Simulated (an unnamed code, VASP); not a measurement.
**Si5Ge3 in two plane-wave programs**

Aim: how closely do two programs agree when they are given the same cell, functional and k mesh? The cell is generated by rule, not measured, and may not be a known phase. The cell is taken from a series of runs on this material, whose earlier steps may have relaxed, scaled, displaced or heated it; both programs get it as it stands.

Program: the unnamed code. Level of theory: plane waves, with VASP 6.6.1 beside it; LDA. Results are calculated unless marked as measured.

The structure was built from a prototype and need not be the compound's stable phase.

**1. The starting structure**

The structure is orthorhombic, space group Cmm2 (No. 35). Conventional cell: a = 7.740 Å, b = 7.745 Å, c = 5.473 Å, α = 90.00°, β = 90.00°, γ = 90.00°. Si has 3 Si at 2.35 Å and 1 Ge at 2.38 Å nearest. Nearest to Si lie 2 Si at 2.35 Å and 2 Ge at 2.38 Å. Nearest to Ge lie 3 Si at 2.38 Å and 1 Ge at 2.41 Å. Nearest to Ge lie 2 Si at 2.38 Å and 2 Ge at 2.41 Å. Farther neighbours are not listed.

Coordinates:

```cif
data_structure
_symmetry_space_group_name_H-M 'Cmm2'
_symmetry_Int_Tables_number 35
_cell_length_a 7.7402
_cell_length_b 7.7447
_cell_length_c 5.4729
_cell_angle_alpha 90.000
_cell_angle_beta 90.000
_cell_angle_gamma 90.000
_cell_volume 328.07
loop_
_atom_site_label
_atom_site_type_symbol
_atom_site_symmetry_multiplicity
_atom_site_Wyckoff_symbol
_atom_site_fract_x
_atom_site_fract_y
_atom_site_fract_z
_atom_site_occupancy
Si1 Si 4 e 0.50000 0.75253 0.49754 1
Si2 Si 2 b 0.50000 0.00000 0.74510 1
Si3 Si 4 c 0.25000 0.25000 0.25484 1
Ge1 Ge 4 d 0.74725 0.00000 0.00279 1
Ge2 Ge 2 a 0.00000 0.00000 0.74455 1
```

**2. VASP: relaxation of cell and atoms, LDA**

The relaxed volume is the usual yardstick between codes: in a stiff, nearly cubic crystal its relative difference is about their pressure difference at one cell divided by the bulk modulus.

Lines of VASP's logs that name or quote its potential files are left out.

Input file INCAR:

```
SYSTEM = Si5Ge3
PREC = Accurate
ENCUT = 500
EDIFF = 1E-07
NELM = 120
ISMEAR = 0
SIGMA = 0.01
LREAL = .FALSE.
ALGO = Normal
GGA = PW92
NBANDS = 39
LORBIT = 11
LWAVE = .FALSE.
LCHARG = .FALSE.
ISIF = 3
IBRION = 2
NSW = 80
EDIFFG = -0.005
LASPH = .TRUE.
GGA_COMPAT = .FALSE.
NELMIN = 4
EFERMI = MIDGAP
KPAR = 2
```

Input file POSCAR:

```
Si5Ge3
1.0
    5.4747530000     -0.0016110000      0.0000000000
   -0.0016110000      5.4747530000      0.0000000000
    0.0000000000      0.0000000000      5.4728560000
Si Ge
5 3
Direct
    0.5025344371      0.9974655629      0.5024568525
    0.9974655629      0.5025344371      0.5024568525
    0.7500000000      0.7500000000      0.2548994529
    0.7500000000      0.2500000000      0.7451595657
    0.2500000000      0.7500000000      0.7451595657
    0.9972498430      0.9972498430      0.9972098663
    0.5027501570      0.5027501570      0.9972098663
    0.2500000000      0.2500000000      0.2554481609
```

Input file KPOINTS:

```
Automatic mesh
0
Gamma
6 6 6
0 0 0
```

Potentials, in the order of the species: Si and Ge_d (LDA family, release 64).

Launch:

```bash
mpirun -np 2 vasp_std
```

Numbers of over 12 decimals in the logs are rounded to 6 here.

Log:

```text
[banner, memory and clock lines left out]
running    2 mpi-ranks, on    1 nodes
 distrk:  each k-point on    1 cores,    2 groups
 distr:  one band on    1 cores,    1 groups

 POSCAR found type information on POSCAR SiGe
 POSCAR found :  2 types and       8 ions
|                                                                             |
|               ----> ADVICE to this user running VASP <----                  |
|                                                                             |
|     You enforced a specific xc type in the INCAR file but a different       |
|     [... a line on the potential file left out ...]
|     I HOPE YOU KNOW WHAT YOU ARE DOING!                                     |
|                                                                             |

 LDA part: xc-table for (Slater(with rela. corr.)+PW92), standard interpolation
 POSCAR, INCAR and KPOINTS ok, starting setup
 FFT: planning ... GRIDC
 FFT: planning ... GRID_SOFT
 FFT: planning ... GRID
 WAVECAR not read
 entering main loop
       N       E                     dE             d eps       ncg     rms          rms(c)
DAV:   1     0.559459004398E+03    0.55946E+03   -0.28142E+04  4944   0.294E+03
DAV:   2     0.563445394225E+02   -0.50311E+03   -0.48200E+03  4064   0.825E+02
DAV:   3    -0.403935488470E+02   -0.96738E+02   -0.93695E+02  4664   0.191E+02
DAV:   4    -0.461042049028E+02   -0.57107E+01   -0.56764E+01  4973   0.537E+01
DAV:   5    -0.462575849086E+02   -0.15338E+00   -0.15328E+00  5033   0.926E+00    0.903E+00
DAV:   6    -0.456039102444E+02    0.65367E+00   -0.36485E-01  5131   0.322E+00    0.530E+00
DAV:   7    -0.453003324220E+02    0.30358E+00   -0.61835E-01  4548   0.375E+00    0.399E-01
DAV:   8    -0.453027131694E+02   -0.23807E-02   -0.58766E-02  5128   0.349E+00    0.273E-01
DAV:   9    -0.453031480920E+02   -0.43492E-03   -0.41096E-03  5468   0.145E+00    0.119E-01
DAV:  10    -0.453032178578E+02   -0.69766E-04   -0.64099E-04  5525   0.238E-01    0.620E-02
DAV:  11    -0.453032462705E+02   -0.28413E-04   -0.53254E-05  5726   0.723E-02    0.108E-02
DAV:  12    -0.453032454739E+02    0.79658E-06   -0.31379E-05  4995   0.946E-02    0.538E-03
DAV:  13    -0.453032455056E+02   -0.31720E-07   -0.22754E-06  5452   0.410E-02    0.191E-03
DAV:  14    -0.453032455508E+02   -0.45124E-07   -0.71851E-07  4293   0.133E-02
   1 F= -.45303246E+02 E0= -.45303246E+02  d E =-.453032E+02
 curvature:   0.00 expect dE= 0.000E+00 dE for cont linesearch  0.000E+00
 trial: gam= 0.00000 g(F)=  0.147E-04 g(S)=  0.487E-05 ort = 0.000E+00 (trialstep = 0.100E+01)
 search vector abs. value=  0.195E-04
 bond charge predicted
       N       E                     dE             d eps       ncg     rms          rms(c)
DAV:   1    -0.453032934521E+02   -0.47946E-04   -0.22655E-03  6424   0.383E-01    0.366E-02
DAV:   2    -0.453032684299E+02    0.25022E-04   -0.79292E-05  5610   0.102E-01    0.191E-02
DAV:   3    -0.453032587192E+02    0.97107E-05   -0.18674E-05  5662   0.459E-02    0.489E-03
DAV:   4    -0.453032583263E+02    0.39284E-06   -0.26657E-06  4700   0.291E-02    0.270E-03
DAV:   5    -0.453032582282E+02    0.98065E-07   -0.41823E-07  3834   0.201E-02
   2 F= -.45303258E+02 E0= -.45303258E+02  d E =-.126775E-04
 trial-energy change:   -0.000013  1 .order   -0.000010   -0.000020    0.000000
 step:   0.9962(harm=  0.9928)  dis= 0.00039  next Energy=   -45.303258 (dE=-0.127E-04)
 reached required accuracy - stopping structural energy minimisation
```

Hardware: 2 MPI ranks of Intel Xeon Platinum 8375C at 2.90GHz (Ice Lake), shared host.

Parts of OUTCAR (step 2):

```text
ion  position               nearest neighbor table
   1  0.503  0.997  0.502-   3 2.35   4 2.35   5 2.35   8 2.38
   2  0.997  0.503  0.502-   3 2.35   4 2.35   5 2.35   8 2.38
   3  0.750  0.750  0.255-   1 2.35   2 2.35   6 2.38   7 2.38
   4  0.750  0.250  0.745-   1 2.35   2 2.35   6 2.38   7 2.38
   5  0.250  0.750  0.745-   1 2.35   2 2.35   6 2.38   7 2.38
   6  0.997  0.997  0.997-   3 2.38   4 2.38   5 2.38   8 2.41
   7  0.503  0.503  0.997-   3 2.38   4 2.38   5 2.38   8 2.41
   8  0.250  0.250  0.255-   1 2.38   2 2.38   6 2.41   7 2.41

  LATTYP: Found a base centered orthorhombic cell.
 ALAT       =     7.7401916452
 B/A-ratio  =     1.0005886929
 C/A-ratio  =     0.7070698312

 Subroutine GETGRP returns: Found  4 space group operations
 (whereof  2 operations were pure point group operations)

The static configuration has the point symmetry C_1h.
 The point group associated with its full space group is C_2v.

 Found     52 irreducible k-points:

   k-points           NKPTS =     52   k-points in BZ     NKDIM =     52   number of bands    NBANDS=     39

   dimension x,y,z NGX =    40 NGY =   40 NGZ =   40
   dimension x,y,z NGXF=    80 NGYF=   80 NGZF=   80

   ENCUT  =  500.0 eV  36.75 Ry    6.06 a.u.   9.98  9.98  9.98*2*pi/ulx,y,z

   NELECT =      62.0000    total number of electrons

 k-points in reciprocal lattice and weights: Automatic mesh
   0.00000000  0.00000000  0.00000000       0.005
   0.16666667  0.00000000  0.00000000       0.019
   0.33333333  0.00000000  0.00000000       0.019
   0.50000000  0.00000000  0.00000000       0.009
   0.16666667  0.16666667  0.00000000       0.009
   0.33333333  0.16666667  0.00000000       0.019
   0.50000000  0.16666667  0.00000000       0.019
  -0.33333333  0.16666667  0.00000000       0.019
  -0.16666667  0.16666667  0.00000000       0.009
[...]
-0.33333333  0.33333333  0.50000000       0.009
   0.50000000  0.50000000  0.50000000       0.005

 average (electrostatic) potential at core
       1 -85.3308       2 -85.3308       3 -85.3901       4 -85.3890       5 -85.3890
       6 -74.1919       7 -74.1919       8 -74.2202

 E-fermi :   5.7314

 k-point     1 :       0.0000    0.0000    0.0000
  band No.  band energies     occupation
    ...
     27       2.6039      2.00000
     28       2.6300      2.00000
     29       5.5127      2.00000
     30       5.5713      2.00000
     31       5.5777      2.00000
     32       5.8850      0.00000
     33       5.9300      0.00000
     34       6.1478      0.00000
     35       6.3934      0.00000
     36       6.4110      0.00000
    ...

 k-point     2 :       0.1667    0.0000    0.0000
  band No.  band energies     occupation
    ...
     27       2.6939      2.00000
     28       2.6991      2.00000
     29       4.6745      2.00000
     30       5.1145      2.00000
     31       5.1359      2.00000
     32       5.9563      0.00000
     33       6.4460      0.00000
     34       6.7630      0.00000
     35       6.8121      0.00000
     36       6.9699      0.00000
    ...

 k-point     3 :       0.3333    0.0000    0.0000
  band No.  band energies     occupation
    ...
     27       3.0317      2.00000
     28       3.0392      2.00000
     29       3.2018      2.00000
     30       4.3225      2.00000
     31       4.3354      2.00000
     32       6.1465      0.00000
     33       7.1455      0.00000
     34       7.4197      0.00000
     35       8.1853      0.00000
     36       8.2313      0.00000
    ...

  Total       -0.0125773     -0.0125773     -0.0147921     -0.0035551      0.0000000      0.0000000
  in kB       -0.1228111     -0.1228111     -0.1444379     -0.0347142      0.0000000      0.0000000
  external PRESSURE =      -0.1300201 kB  Pullay stress =       0.0000000 kB

  energy-cutoff  :      500.00
  volume of cell :      164.08
      direct lattice vectors                 reciprocal lattice vectors
     5.475281999 -0.001891934  0.000000000     0.182639017  0.000063109 -0.000000000
    -0.001891934  5.475281999  0.000000000     0.000063109  0.182639017 -0.000000000
     0.000000000  0.000000000  5.473259776     0.000000000  0.000000000  0.182706475

 POSITION                                       TOTAL-FORCE (eV/Angst)
 -----------------------------------------------------------------------------------
      2.74979      5.46029      2.75017         0.000812     -0.000812      0.000057
      5.46029      2.74979      2.75017        -0.000812      0.000812      0.000057
      4.10504      4.10504      1.39546         0.000000      0.000000      0.001542
      4.10599      1.36740      4.07822         0.000000      0.000000     -0.000625
      1.36740      4.10599      4.07822         0.000000      0.000000     -0.000625
      5.45817      5.45817      5.45777        -0.000545     -0.000545     -0.001191
      2.75191      2.75191      5.45777         0.000545      0.000545     -0.001191
      1.36835      1.36835      1.39853         0.000000      0.000000      0.001976
 -----------------------------------------------------------------------------------
    total drift:                                0.000000      0.000000      0.000700

  FREE ENERGIE OF THE ION-ELECTRON SYSTEM (eV)
  ---------------------------------------------------
  free  energy   TOTEN  =       -45.3032582282 eV

  energy  without entropy=      -45.3032582282  energy(sigma->0) =      -45.30325823

 reached required accuracy - stopping structural energy minimisation

 total charge
# of ion       s       p       d       tot
------------------------------------------
    1        0.761   0.940   0.000   1.701
    2        0.761   0.940   0.000   1.701
    3        0.763   0.930   0.000   1.693
    4        0.763   0.930   0.000   1.693
    5        0.763   0.930   0.000   1.693
    6        1.125   1.368  10.031  12.524
    7        1.125   1.368  10.031  12.524
    8        1.128   1.349  10.030  12.508
--------------------------------------------------
tot          7.191   8.754  30.092  46.037

[... 3 further parts left out ...]
```

CONTCAR:

```
Si5Ge3
   1.00000000000000
     5.4752819990915347   -0.0018919338018530    0.0000000000000000
    -0.0018919338018530    5.4752819990915347    0.0000000000000000
     0.0000000000000000    0.0000000000000000    5.4732597755450456
  Si              Ge
     5     3
Direct
     0.5025639847016151    0.9974360152983849    0.5024737734308613
     0.9974360152983849    0.5025639847016151    0.5024737734308613
     0.7500000000000000    0.7500000000000000    0.2549604389287398
     0.7500000000000000    0.2500000000000000    0.7451165743597585
     0.2500000000000000    0.7500000000000000    0.7451165743597585
     0.9972198805944560    0.9972198805944560    0.9971692288115019
     0.5027801194055440    0.5027801194055440    0.9971692288115019
     0.2500000000000000    0.2500000000000000    0.2555205906670175
```

The run keeps the 4 symmetry operations of its start, so it cannot find a distortion of lower symmetry.

(Continued in part 2 of 2.)

[Lines on the potential files, build, host, timing and source positions are cut from VASP's logs without a mark.]

[Logs are printed without paths, hosts, clocks, repeated set-up lines and the standing remarks that a program may print on its own settings, such as how far it seeks lower states.]

[Hosts, paths, dates, database ids (printed as entryN), source tags and the programs' standing remarks are cut or masked in the printed files.]

[VASP runs that did not converge can be left out without a line of their own.]
